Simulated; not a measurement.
An input:

```yaml
crystal:
  lattice:
    - [14.0, 0.0, 0.0]
    - [0.0, 14.4, 0.0]
    - [0.0, 0.0, 14.8]
  atoms:
    - { symbol: Bi, position: [0.5, 0.5, 0.5], spin: 1.0 }
  symmetry: { detect: false, time_reversal: true }
hamiltonian:
  xc: pbe
  pseudopotentials:
    kind: paw
    paw:
      Bi: "pseudopotentials/Bi.paw"
basis:
  ecutwfc: 420
  fft_grid_basis: typed
kpoints:
  mp_grid: { grid: [1, 1, 1], shift: [0, 0, 0] }
magnetization:
  spin_polarized: true
scf:
  occupations: { method: fermi_dirac, width: 0.01 }
```

Output

```
Engine: dft, aarch64-unknown-linux-gnu
Pseudopotentials: kind: paw
Pseudopotential: Bi, paw, valence charge 15, recommended cutoff 420 eV (normal) 
Functional definition: PBE
  parameter kappa = 0.804
  parameter beta = 0.06672455060314922
  exchange = pbe_x(kappa = kappa, mu = beta*pi^2/3)
  correlation = pbe_c(beta = beta)
Crystal: 1 atoms, lattice volume = 2983.680 Å³
Basis set: ecut = 420 eV, 58327 PW (Γ)
Bands: 12, of which v1, the nominal top of the filled ones, is band 8 counted from 1 (7 counted from 0)
Symmetry: 1 space group operations
k-points: 1
Non-local potential: Bi, projectors of the file, l = 0: 2, l = 1: 2, l = 2: 2, l = 3: 2
PAW form: soft (Blöchl's): semilocal exchange-correlation on the pseudo side does not see the compensation charge
PAW one-centre angular grid: Bi, 590 points (default); XC on 64 Gauss nodes
Initial density: superposition of atomic densities (neutral atoms: chi_scale 0, normalization atom)
Starting moments: Σ|m| = 1 μB on 1 of 1 site
Initial wavefunctions: pseudopotential atomic-orbital guess
Functional: x = pbe(κ = 0.804, μ = 0.2195149727645171), c = pbe(β = 0.06672455060314922)
iter 1 solved again at ethr=2.53e-6 eV; its pass at ethr=3.10e-3 eV (dr2=3.79e-4 eV) is discarded
SCF iter   1: F=—  HF=-12392.947421 eV  |F-HF|=—  |Δ(HF+E_count)|=         —  Δρ=4.40e-3 (↑4.40e-3 ↓4.37e-3)  dr2=5.69e-4  dr2_m=5.26e-1  M=3.000 μB ∫|m|=3.000 μB  β_m=1.00  ethr=2.53e-6  ⟨swp⟩=8.5  Hψ=268  notcnv=0
eigensolver tolerance schedule calibrated: the retry pair's looser diagonalisation under-reported the residual by θ = 0.33 (0.11/decade); ethr = c·dr2/N_el runs at the constant in force after the calibration composes with the one it found (an armed cap, an earlier calibration), c = 8.6e-2
spin=Collinear: Resta preconditioning applied to the charge; magnetization (m = ρ↑ − ρ↓) channel mixes plain (no charge-response kernel on spin).
SCF iter   2: F=—  HF=-12393.988494 eV  |F-HF|=—  |Δ(HF+E_count)|=    1.04e0  Δρ=4.21e-4 (↑4.21e-4 ↓3.93e-4)  dr2=5.26e-3  dr2_m=4.24e-3  M=3.000 μB ∫|m|=3.000 μB  β_m=1.00  ethr=2.53e-6  ⟨swp⟩=11.0  Hψ=119  notcnv=0  defer=1
SCF iter   3: F=—  HF=-12393.999846 eV  |F-HF|=—  |Δ(HF+E_count)|=   1.14e-2  Δρ=1.83e-4 (↑1.83e-4 ↓8.80e-5)  dr2=7.73e-3  dr2_m=1.28e-4  M=3.000 μB ∫|m|=3.000 μB  β_m=1.00  ethr=2.53e-6  ⟨swp⟩=4.5  Hψ=67  notcnv=0  defer=2
SCF iter   4: F=—  HF=-12394.009152 eV  |F-HF|=—  |Δ(HF+E_count)|=   9.31e-3  Δρ=1.09e-4 (↑1.09e-4 ↓6.35e-5)  dr2=3.06e-3  dr2_m=3.44e-5  M=3.000 μB ∫|m|=3.000 μB  β_m=1.00  ethr=2.53e-6  ⟨swp⟩=5.5  Hψ=53  notcnv=0  defer=2
SCF iter   5: F=—  HF=-12394.014899 eV  |F-HF|=—  |Δ(HF+E_count)|=   5.75e-3  Δρ=1.25e-4 (↑1.25e-4 ↓5.69e-5)  dr2=3.58e-3  dr2_m=4.64e-5  M=3.000 μB ∫|m|=3.000 μB  β_m=1.00  ethr=2.53e-6  ⟨swp⟩=3.5  Hψ=45  notcnv=0  defer=2
SCF iter   6: F=—  HF=-12394.017854 eV  |F-HF|=—  |Δ(HF+E_count)|=   2.95e-3  Δρ=6.19e-5 (↑6.19e-5 ↓3.44e-5)  dr2=8.28e-4  dr2_m=1.10e-5  M=3.000 μB ∫|m|=3.000 μB  β_m=1.00  ethr=2.53e-6  ⟨swp⟩=4.0  Hψ=47  notcnv=0  defer=2
SCF iter   7: F=—  HF=-12394.019622 eV  |F-HF|=—  |Δ(HF+E_count)|=   1.77e-3  Δρ=6.94e-5 (↑6.94e-5 ↓2.91e-5)  dr2=1.10e-3  dr2_m=1.46e-5  M=3.000 μB ∫|m|=3.000 μB  β_m=1.00  ethr=2.53e-6  ⟨swp⟩=3.0  Hψ=36  notcnv=0  defer=2
SCF iter   8: F=—  HF=-12394.020871 eV  |F-HF|=—  |Δ(HF+E_count)|=   1.25e-3  Δρ=1.50e-5 (↑5.61e-6 ↓1.50e-5)  dr2=2.70e-5  dr2_m=1.70e-6  M=3.000 μB ∫|m|=3.000 μB  β_m=1.00  ethr=2.53e-6  ⟨swp⟩=4.5  Hψ=52  notcnv=0  defer=2
SCF iter   9: F=—  HF=-12394.021370 eV  |F-HF|=—  |Δ(HF+E_count)|=   4.99e-4  Δρ=8.77e-6 (↑8.77e-6 ↓3.91e-6)  dr2=4.65e-6  dr2_m=3.40e-7  M=3.000 μB ∫|m|=3.000 μB  β_m=1.00  ethr=1.56e-7  ⟨swp⟩=4.0  Hψ=52  notcnv=0  defer=2
SCF iter  10: F=—  HF=-12394.021587 eV  |F-HF|=—  |Δ(HF+E_count)|=   2.18e-4  Δρ=3.46e-6 (↑3.46e-6 ↓1.47e-6)  dr2=1.92e-7  dr2_m=1.02e-7  M=3.000 μB ∫|m|=3.000 μB  β_m=0.30  ethr=2.68e-8  ⟨swp⟩=2.5  Hψ=52  notcnv=0  defer=2
Mixer restart at iter 10: flushing history
spin-set hold released at iteration 10 (site moments contracting): the magnetisation degrees of freedom join the quasi-Newton model from the next iteration; the mixer history was flushed
SCF iter  11: F=—  HF=-12394.021702 eV  |F-HF|=—  |Δ(HF+E_count)|=   1.15e-4  Δρ=3.64e-6 (↑3.64e-6 ↓1.90e-6)  dr2=8.78e-8  dr2_m=1.83e-7  M=3.000 μB ∫|m|=3.000 μB  β_m=0.65  ethr=5.75e-10  ⟨swp⟩=3.5  Hψ=63  notcnv=0
SCF iter  12: F=—  HF=-12394.021823 eV  |F-HF|=—  |Δ(HF+E_count)|=   1.20e-4  Δρ=1.80e-6 (↑1.80e-6 ↓1.75e-6)  dr2=1.55e-9  dr2_m=8.59e-8  M=3.000 μB ∫|m|=3.000 μB  β_m=0.82  ethr=5.05e-10  ⟨swp⟩=4.0  Hψ=67  notcnv=0
SCF iter  13: F=—  HF=-12394.021823 eV  |F-HF|=—  |Δ(HF+E_count)|=   1.87e-8  Δρ=4.68e-7 (↑4.68e-7 ↓3.89e-7)  dr2=1.66e-10  dr2_m=5.00e-9  M=3.000 μB ∫|m|=3.000 μB  β_m=0.91  ethr=8.89e-12  ⟨swp⟩=3.0  Hψ=51  notcnv=0
SCF iter  14: F=-12394.021823 eV  HF=-12394.021823 eV  |F-HF|=3.64e-12  |Δ(HF+E_count)|=   2.18e-9  Δρ=8.80e-9 (↑8.80e-9 ↓7.61e-9)  dr2=8.69e-12  dr2_m=9.25e-13  M=3.000 μB ∫|m|=3.000 μB  ethr=1.00e-12  ⟨swp⟩=3.5  Hψ=55  notcnv=0
SCF 1 converged in 14 iterations: F = -12394.021823 eV  dr2 = 8.69e-12
iteration 14: the least curvature of the free energy that was read at this close is 0.823 (0.982 in the run's own bands): not negative
SCF converged after 14 iterations
Magnetization: 3.0000 μB (9.0000 up, 6.0000 down)
Absolute magnetization: 3.0233 μB (∫|ρ↑−ρ↓|, with the PAW one-centre terms)
Spin contamination: 0.0014 ħ² per cell (⟨S²⟩ above its minimum at these occupations)
Per-site moments (μB) at R_I (Å): [(2.999945432533169, 5.775)]
Free energy (F): -12394.021823 eV
Harris-Foulkes:  -12394.021823 eV  (|F-HF|=3.64e-12)
Internal energy: -12394.021823 eV  (E = F + TS)
E sigma→0 (E₀):  -12394.021823 eV
Fermi energy:    -4.099683 eV
--- Per-component energies (eV) ---
  E_band       = -309.506424
  E_kinetic    = 301.630098
  E_local      = -3503.931113  (includes V_loc(G=0)·N_el)
  E_nonlocal   = 559.117195
  E_hartree    = 1380.720842
  E_xc         = -149.389016
  E_vxc        = -141.614549  (∫ρ·V_xc dr)
  E_paw        = -10663.149588  (= ΣΔE_a)
  E_vpaw       = -286.149443  (= ΣTr[D̂ρ^β])
  E_aug_tail   = -0.000435  (compensation charges beyond the density's cutoff)
  E_ewald      = -319.019804
  E_smearing   = -0.000000  (= −TS)
  E_closure    = -0.000000  (closes the sum)
  Σ components = -12394.021823   (vs F -12394.021823, Δ=0.00e0)
--- Band table (eV) ---
  k-point 0 ↑: bands = ["-26.8028", "-26.8028", "-26.8028", "-26.8028", "-26.8028", "-14.7778", "-5.0091", "-5.0091", "-5.0091", "-0.6573", "0.3826", "0.4355"]
  k-point 0 ↓: bands = ["-26.4922", "-26.4922", "-26.4922", "-26.4922", "-26.4922", "-13.2259", "-3.1904", "-3.1903", "-3.1901", "0.0733", "0.7323", "0.8282"]
```

Command:

```sh
dft run input.yaml --threads 4 --pin off --max-ram 8192MiB --backend cpu --events-out ev --progress --plain --runs-dir out
```

On 4 threads of Arm Neoverse V1 (shared host) this took about 13 s of wall time and 48 s of CPU time, with 1.5 GiB at the peak.
